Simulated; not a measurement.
This input for VF3 in the ReO3-type structure was spoiled on purpose:

```yaml
crystal:
  lattice:
    - [3.8797309945, 0.0, 0.0]
    - [0.0, 3.8797309945, 0.0]
    - [0.0, 0.0, 3.8797309945]
  atoms:
    - { symbol: V, position: [0.0, 0.0, 0.0], spin: 2.0 }
    - { symbol: F, position: [0.5, 0.0, 0.0] }
    - { symbol: F, position: [0.0, 0.0, 0.5] }
    - { symbol: F, position: [0.0, 0.5, 0.0] }
basis:
  ecutwfc: 420
  ecutrho_ratio: 4
kpoints:
  mp_grid: { grid: [8, 8, 8] }
hamiltonian:
  xc: pbe
scf:
  max_iter: 60
output:
  forces: true
  stress: true
magnetization:
  spin_polarized: true
```

Launched as:
```sh
dft run input.yaml --threads 2 --pin off --max-ram 2662MiB --backend cpu --events-out ev --progress --plain --runs-dir out
```

What is wrong with it?

No occupation method. Against the sound input: scf.occupations: {"method": "gaussian", "width": 0.05} → null (the cap on iterations is only a precaution).

What the program printed:

```
Error: YAML parse error: `scf.occupations.method` is required: fixed only where the cell keeps a band gap throughout the run, explicit beside scf.occupations.values (under evaluate: without them), else a smearing such as fermi_dirac (scf.occupations.width is optional; its entry in the input reference gives the default)
```

The input was refused before any iteration. Run time: 0.02 s on 2 threads of Arm Neoverse V2 (shared host), peak memory 0.022 GiB. The run before the change (PBE, 420 eV, 8×8×8 mesh) gave:

```tsv
run	P (GPa)	gap on the mesh (eV)	cell moment (μB)	largest force component (eV/Å)
sound	0.0	metal	2.00	0.000
```

The two runs also differ in their start: the sound one had the moments 1.67, 0.00, 0.00, 0.00 μB typed, and went on from the state of an earlier run.

The start was a prototype's sites filled with these elements. The Crystallography Open Database lists the compound in space group R-3c, so this is a trial structure. The ideal cubic cell shuts out tilts of the octahedra, which such structures often take.

Of that run: The run wasn't fully tested for a lower electronic state. Compounds of this kind are often insulators, Mott or charge-transfer ones with an open 3d shell, so the metal found may come from the functional, which lacks a U or exact exchange, or from the structure. The moments were started parallel, and the real magnetic order may be another.
